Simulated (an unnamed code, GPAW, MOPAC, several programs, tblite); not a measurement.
# Many methods on one cell: BBi (honeycomb monolayer)

A free-standing honeycomb monolayer of BBi, relaxed with r2SCAN in the unnamed code, was computed with several methods. The sheet's in-plane cell has a = 3.855 Å, b = 3.855 Å (γ = 120.0°), and its outermost atoms lie 0.48 Å apart along the normal. B has 3 Bi at 2.28 Å; Bi has 3 B at 2.28 Å. All values are calculated for a non-magnetic cell, which may be hypothetical.

```
CELL_PARAMETERS angstrom
3.85480 0.00000 0.00000
-1.92740 3.33835 0.00000
0.00000 0.00000 24.60000
ATOMIC_POSITIONS crystal
B 0.33333 0.66667 0.32353
Bi 0.66667 0.33333 0.34313
```
Periodic in the plane only; c spans the vacuum.

Gaps and times are for a single point on this cell. Times are rough, from shared hosts (Arm Neoverse V1), and each method has its own mesh and cell size. PM6 (MOPAC) and PM7 (MOPAC): levels, charges or heat of formation failed a check of plausibility, so no values are given. PM6 (MOPAC), PM7 (MOPAC), GFN1-xTB (tblite), GFN2-xTB (tblite) treat a cluster of cells at its zone centre, which samples few k points: where these miss a band edge, the gap comes out too large for that reason alone. Gaps from k meshes are read at a limited set of points (mesh, symmetry points, PBE's band edges), so each method's own least gap may be somewhat smaller. xTB and the PM methods were fitted mostly to molecules, and can miss a solid's gap by electronvolts. Minimal bases can be far off for gaps. GLLB-SC's gap includes the derivative discontinuity. d marks a direct gap, i an indirect one (no mark: not told apart).

| method | kind | gap (eV) | atoms computed | processor time |
| --- | --- | --- | --- | --- |
| PM6 (MOPAC) | semi-empirical | – | 18 | – |
| PM7 (MOPAC) | semi-empirical | – | 18 | – |
| GFN1-xTB (tblite) | tight binding | 0.30 | 18 | – |
| GFN2-xTB (tblite) | tight binding | 0.55 | 18 | – |
| light PBE (260 eV and a coarse mesh) | light plane-wave | 0.47 d | 2 | 3 s |
| PBE/single zeta (GPAW) | small basis | 0.57 d | 2 | – |
| PBE | semilocal | 0.50 d | 2 | 12 s |
| r2SCAN | semilocal | 0.65 d | 2 | 31 s |
| GLLB-SC (GPAW) | model potential | 0.77 | 2 | – |

Against r2SCAN (0.65 eV) and with closed or daggered gaps left aside, the nearest gap at the points sampled is that of PBE/single zeta (GPAW) (-0.08 eV) and the farthest that of GFN1-xTB (tblite) (-0.35 eV). r2SCAN is only a yardstick of convenience: semilocal gaps usually lie below measured ones, which GLLB-SC and hybrids aim to mend.

Spin-orbit coupling is left out; in compounds of Pb, Bi, Tl or Hg it can lower a gap by up to about 1 eV, split its edges or invert the bands.
